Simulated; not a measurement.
The calculation used DFT PBE, scalar-relativistic, plane waves, PAW. All cells share a 420 eV cutoff and Γ-centred k meshes spaced about 0.3 Å⁻¹ or finer (0.25 for metals, 2π included). No spin polarisation.

Structures of ZnGa₄O₂, relaxed with PBE:

A.

```
Zn Ga O
1.0
     3.60770    0.00000    0.00000
     0.00000    3.60770    0.00000
     0.00000    0.00000    8.77465
Zn Ga O
1 4 2
Direct
  0.00000 0.00000 0.50000
  0.50000 0.00000 0.89413
  0.00000 0.50000 0.10587
  0.50000 0.50000 0.65151
  0.50000 0.50000 0.34849
  0.00000 0.00000 0.00000
  0.50000 0.50000 0.00000
```

B.

```
Zn Ga O
1.0
    -2.17803    2.17803    6.24135
     2.17803   -2.17803    6.24135
     2.17803    2.17803   -6.24135
Zn Ga O
1 4 2
Cartesian
  0.0000 0.0000 0.0000
  -0.9219 0.9219 8.0167
  0.9219 -0.9219 8.0167
  1.2561 1.2561 -1.7753
  0.9219 0.9219 4.4660
  2.1780 0.0000 3.1207
  0.0000 2.1780 3.1207
```

With PBE the energies per atom relative to A are: B −88 meV.

**Question.** What do the differences become with r2SCAN (500 eV) at these PBE geometries?

**Answer.** The order stays B < A.

```csv
cell,group,"coarse PBE screen (meV/atom, to 10)","PBE, fine mesh (meV/atom)",r2SCAN at the PBE cell (meV/atom),r2SCAN pressure (GPa),gap PBE (eV),gap r2SCAN (eV)
A,P-4m2,0,0,0,-4.3,0.00,0.00
B,I-42m,-90,-88,-103,-3.7,0.00,0.00
```

Energies count from A, gaps are read on the mesh, and pressure is positive in compression.

Trial moments fell under 0.15 μB along the way in P-4m2 and I-42m; another start might hold them. With atoms moved at random, B came back. A had no clear such test and can be a saddle point.

Wall times with 7 atoms in the input, where recorded: PBE single point (4 runs), 81 s to 2.2 min each; r2SCAN single point (2 runs), 1.8 to 4.1 min each; PBE cell relaxation (2 runs), 4.1 to 7.5 min each. They ran on one thread of Intel Xeon at 2.5 GHz (Skylake/Cascade Lake). Launch command: `dft run input.yaml --threads 1 --pin off --max-ram 2560MiB --backend cpu --events-out ev --progress --plain --runs-dir out`. This isn't a like-for-like benchmark. The hosts were shared, so the times are rough. The program was a development build.
